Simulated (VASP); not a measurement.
# LiCl: relaxed cell and band gap, by functional

LiCl, Fm-3m (no. 225), 2 atoms in the cell.

| Functional | Volume (Å³/atom) | Change from the starting volume (fraction) | Gap, path and mesh (eV) | Time (s) |
|---|---|---|---|---|
| TM (libxc) | 16.02 | -0.050 | 6.90 | 144 |
| MVS (libxc) | 15.63 | -0.074 | 8.00 | 572 |
| tau-HCTH (libxc) | 18.19 | 0.078 | 6.49 | 254 |

## Input of the first row

INCAR.step1:
```
SYSTEM = LiCl
ALGO = Normal ; EDIFF = 1E-5
ENCUT = 600 ; GGA = PE
GGA_COMPAT = .False. ; ISIF = 2
ISMEAR = 0 ; KPAR = 2
LASPH = .True. ; LCHARG = .False.
LREAL = .False. ; LWAVE = .True.
NELM = 150 ; PREC = Accurate
SIGMA = 0.02
```

INCAR.step2:
```
SYSTEM = LiCl
ALGO = Normal ; EDIFF = 1E-7
EDIFFG = -0.005 ; ENCUT = 600
GGA_COMPAT = .False. ; IBRION = 2
ISIF = 3 ; ISMEAR = 0
ISTART = 1 ; KPAR = 2
LASPH = .True. ; LCHARG = .False.
LIBXC1 = MGGA_X_TM ; LIBXC2 = MGGA_C_TM
LMIXTAU = .True. ; LREAL = .False.
LWAVE = .False. ; METAGGA = LIBXC
NELM = 150 ; NSW = 60
PREC = Accurate ; SIGMA = 0.02
```

INCAR.step3, as INCAR.step2 but for:
```
- ISTART = 1
- NSW = 60
+ NSW = 40
```

INCAR.step4, as INCAR.step3 but for:
```
- EDIFFG = -0.005
- IBRION = 2
- ISIF = 3
- NSW = 40
+ ISIF = 2
+ NBANDS = 12
```

KPOINTS:
```
k-points
0
Gamma
  7 7 7
```

KPOINTS_OPT:
```
path GXWKGLUWLK,UX
8
line-mode
reciprocal
 0.0000000000  0.0000000000  0.0000000000  G
 0.5000000000  0.0000000000  0.5000000000  X

 0.5000000000  0.0000000000  0.5000000000  X
 0.5000000000  0.2500000000  0.7500000000  W

 0.5000000000  0.2500000000  0.7500000000  W
 0.3750000000  0.3750000000  0.7500000000  K

 0.3750000000  0.3750000000  0.7500000000  K
 0.0000000000  0.0000000000  0.0000000000  G

 0.0000000000  0.0000000000  0.0000000000  G
 0.5000000000  0.5000000000  0.5000000000  L

 0.5000000000  0.5000000000  0.5000000000  L
 0.6250000000  0.2500000000  0.6250000000  U

 0.6250000000  0.2500000000  0.6250000000  U
 0.5000000000  0.2500000000  0.7500000000  W

 0.5000000000  0.2500000000  0.7500000000  W
 0.5000000000  0.5000000000  0.5000000000  L

 0.5000000000  0.5000000000  0.5000000000  L
 0.3750000000  0.3750000000  0.7500000000  K

 0.6250000000  0.2500000000  0.6250000000  U
 0.5000000000  0.0000000000  0.5000000000  X
```

POSCAR.step1:
```
LiCl
1.0
    0.0000000000      2.5647700000      2.5647700000
    2.5647700000      0.0000000000      2.5647700000
    2.5647700000      2.5647700000      0.0000000000
Cl Li
1 1
Direct
    0.5000000000      0.5000000000      0.5000000000
    0.0000000000      0.0000000000      0.0000000000
```

Commands (each step's output is kept before the next begins):
```
cat potpaw_PBE.64/Cl/POTCAR potpaw_PBE.64/Li_sv/POTCAR > POTCAR
cp INCAR.step1 INCAR
cp POSCAR.step1 POSCAR
mpirun -np 2 vasp_std > vasp.out
cp INCAR.step2 INCAR
mpirun -np 2 vasp_std > vasp.out
cp CONTCAR POSCAR
rm WAVECAR CHG
cp INCAR.step3 INCAR
mpirun -np 2 vasp_std > vasp.out
cp CONTCAR POSCAR
rm WAVECAR CHG
cp INCAR.step4 INCAR
mpirun -np 2 vasp_std > vasp.out
```

Changes of the last row against the first:
```
(steps 2 and 3 and 4)
- LIBXC1 = MGGA_X_TM
- LIBXC2 = MGGA_C_TM
+ LIBXC1 = MGGA_X_TAU_HCTH
+ LIBXC2 = GGA_C_TAU_HCTH
```

VASP 6.6.1 took 144 s on 2 cores (Intel Xeon Platinum 8488C (Sapphire Rapids)), a shared host.
